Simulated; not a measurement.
CsH (rocksalt), relaxed with r2SCAN, was run under altered settings. All numbers are computed, without spin polarisation but where a row says otherwise.

```
Cs H
1.0
     0.00000    3.18927    3.18927
     3.18927    0.00000    3.18927
     3.18927    3.18927    0.00000
Cs H
1 1
Cartesian
  0.0000 0.0000 0.0000
  3.1893 3.1893 3.1893
```

The base run's other keys:
```yaml
kpoints:
  mp_grid: { grid: [4, 4, 4] }
hamiltonian:
  xc: hse06
scf:
  occupations: { method: fixed }
  n_extra_bands: 4
```

It takes 10 iterations with 1243 plane waves at 420 eV and 8 k points, and leaves a mean stress of +0.13 GPa. The gap over this mesh is 3.260 eV.

Outcomes, with energy and stress as changes against the base:
```csv
setting,outcome,ΔF (meV/atom),Δ mean stress (GPa),gap on the mesh (eV),iterations
"PBE hybrid, exx coeff 0.5, omega 0.1 1/Å",converged,–,-0.2,4.911,16
"PBE hybrid, exx coeff 0.35, unscreened",converged,–,-0.1,4.647,12
"PBE hybrid, exx coeff 0.15, omega 0.1 1/Å",converged,–,+0.1,3.082,9
"PBE hybrid, exx coeff 0.3, unscreened",converged,–,-0.1,4.310,12
scf.occupations: gaussian 4,not converged,–,–,–,20
scf.occupations: gaussian 1.5,converged,-9.3,0.0,3.268,15
```
A dash marks a value that wasn't obtained or can't be compared. Stress is positive in compression.

- PBE hybrid, exx coeff 0.5, omega 0.1 1/Å. That is 50 % exact exchange, screened with ω = 0.1 1/Å, against HSE06's 25 % screened at 0.208 1/Å. The mean stress moves by -0.2 GPa and the gap on the mesh by +1.650 eV (to 4.911). Totals of different functionals aren't comparable. The program warns that on this mesh the truncation of the exchange isn't bounded, so part of the change can be an error of the mesh.
- PBE hybrid, exx coeff 0.35, unscreened. That is 35 % exact exchange, at all ranges, against HSE06's 25 % screened at 0.208 1/Å. The mean stress moves by -0.1 GPa and the gap on the mesh by +1.387 eV (to 4.647). Totals of different functionals aren't comparable.
- PBE hybrid, exx coeff 0.15, omega 0.1 1/Å. That is 15 % exact exchange, screened with ω = 0.1 1/Å, against HSE06's 25 % screened at 0.208 1/Å. The mean stress moves by +0.1 GPa and the gap on the mesh by -0.178 eV (to 3.082). Totals of different functionals aren't comparable. The program warns that on this mesh the truncation of the exchange isn't bounded, so part of the change can be an error of the mesh.
- PBE hybrid, exx coeff 0.3, unscreened. That is 30 % exact exchange, at all ranges, against HSE06's 25 % screened at 0.208 1/Å. The mean stress moves by -0.1 GPa and the gap on the mesh by +1.049 eV (to 4.310). Totals of different functionals aren't comparable.
- scf.occupations: gaussian 4. The loop closes, but the program refuses the state that it reached. Error: refused after 3 iterations: little_group_invariance = 2.27e-3 (threshold 2.00e-3); the state that met every other criterion of the hybrid outer loop has lost the crystal's symmetry and is not regaining it fast enough for `scf.exx.max_outer_iter` (outer cycles, not inner-SCF steps) […]

Spin-orbit coupling is left out.

The stress of a hybrid is loosely converged in these runs.

The meshes of the hybrids are coarse, so their gaps aren't converged to the digits shown.

Run times: 7 timed runs behind this (inputs of 2 atoms; 1 unconverged or failed) lasted 5.5 to 6.8 s of wall time each (median 5.9 s), on 4 threads (processor not recorded). For example: HSE06 single point, 5.6 s. Launch command: `dft run input.yaml --threads 4 --pin off --max-ram 3686MiB --backend cpu --events-out ev --progress --plain --runs-dir out`. The program was a development build.
